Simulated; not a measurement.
BaTlN: a bulk modulus from differences

The cell was found from a structure generator's guess, not taken from experiment.

Level of theory: DFT PBE, scalar-relativistic, plane waves, PAW. The final run on the 6-atom cell used 420 eV, a Γ-centred 8×8×4 mesh, 0.10 eV smearing and no spin polarisation.

```cif
data_structure
_symmetry_space_group_name_H-M 'P4/nmm:1'
_symmetry_Int_Tables_number 129
_cell_length_a 4.2015
_cell_length_b 4.2015
_cell_length_c 8.6975
_cell_angle_alpha 90.000
_cell_angle_beta 90.000
_cell_angle_gamma 90.000
_cell_volume 153.54
loop_
_atom_site_label
_atom_site_type_symbol
_atom_site_symmetry_multiplicity
_atom_site_Wyckoff_symbol
_atom_site_fract_x
_atom_site_fract_y
_atom_site_fract_z
_atom_site_occupancy
Ba1 Ba 2 c 0.00000 0.50000 0.64600 1
Tl1 Tl 2 c 0.00000 0.50000 0.08685 1
N1 N 2 c 0.00000 0.50000 0.33808 1
```

The cell was set to several volumes, with shape and atoms relaxed at each where symmetry leaves them free. Pressure is positive in compression, and energies count from the lowest row. No row has a gap on its mesh.

```
row  V (Å³/atom)  P (GPa)  ΔE (meV/atom)
  1       22.519     6.99           58.6
  2       23.286     4.70           30.7
  3       24.054        ?              ?
  4       24.822     1.27            3.0
  5       25.589     0.00            0.0
  6       26.357    -1.01            2.4
  7       27.125    -1.82            9.2
  8       28.148    -2.64           23.5
```

Problem. Find B = −V·ΔP/ΔV from rows 4 and 6 and from rows 1 and 2, and from the two its slope B′ and its value B0 at zero pressure.

Solution. Rows 4 and 6 give −(24.822 + 26.357)/2 × (-1.01 − (1.27))/(26.357 − 24.822) = 38.0 GPa at a mean pressure of 0.13 GPa. Rows 1 and 2 give −(22.519 + 23.286)/2 × (4.70 − (6.99))/(23.286 − 22.519) = 68.4 GPa at a mean pressure of 5.85 GPa. So B′ = (68.4 − 38.0)/(5.85 − (0.13)) = 5.31 and B0 = 38.0 − 5.31 × (0.13) = 37.3 GPa. A third-order Birch–Murnaghan fit to all the energies gives B0 = 37.3 GPa and B′ = 6.1.

Problem. Estimate the pressure and energy of row 3.

Solution. From row 5, V0 = 25.589 × (1 + (0.00)/37.3) = 25.589 Å³/atom. Murnaghan's form P = (B0/B′)·[(V0/V)^B′ − 1] gives (37.3/5.31) × [(25.589/24.054)^5.31 − 1] = 2.73 GPa; the computed pressure is 2.81 GPa, so the estimate is off by -0.08 GPa. The work of compression from row 4, with the mean of the two pressures, gives ΔE = 3.0 + (2.73 + 1.27)/2 × (24.822 − 24.054)/160.2 × 1000 = 12.6 meV/atom (1 eV/Å³ = 160.2 GPa); the computed value is 12.7 meV/atom.

Spin–orbit coupling, which can matter for Tl, is left out. All volumes keep the k mesh of the relaxed cell. A later test with randomly moved atoms came back to the same energy, though modes that don't fit the test's cell weren't probed.

Wall times with 6 atoms in the input, where recorded: PBE cell relaxation (2 runs), 9.9 to 67 s each; PBE fixed-volume relaxation (7 runs), 43 to 63 s each. They ran on one thread of Intel Xeon 6975P-C (Granite Rapids). Launch command: `dft run input.yaml --threads 1 --pin off --max-ram 2560MiB --backend cpu --events-out ev --progress --plain --runs-dir out`. Each time covers all that its run computed. The hosts were shared, and the program was a development build.
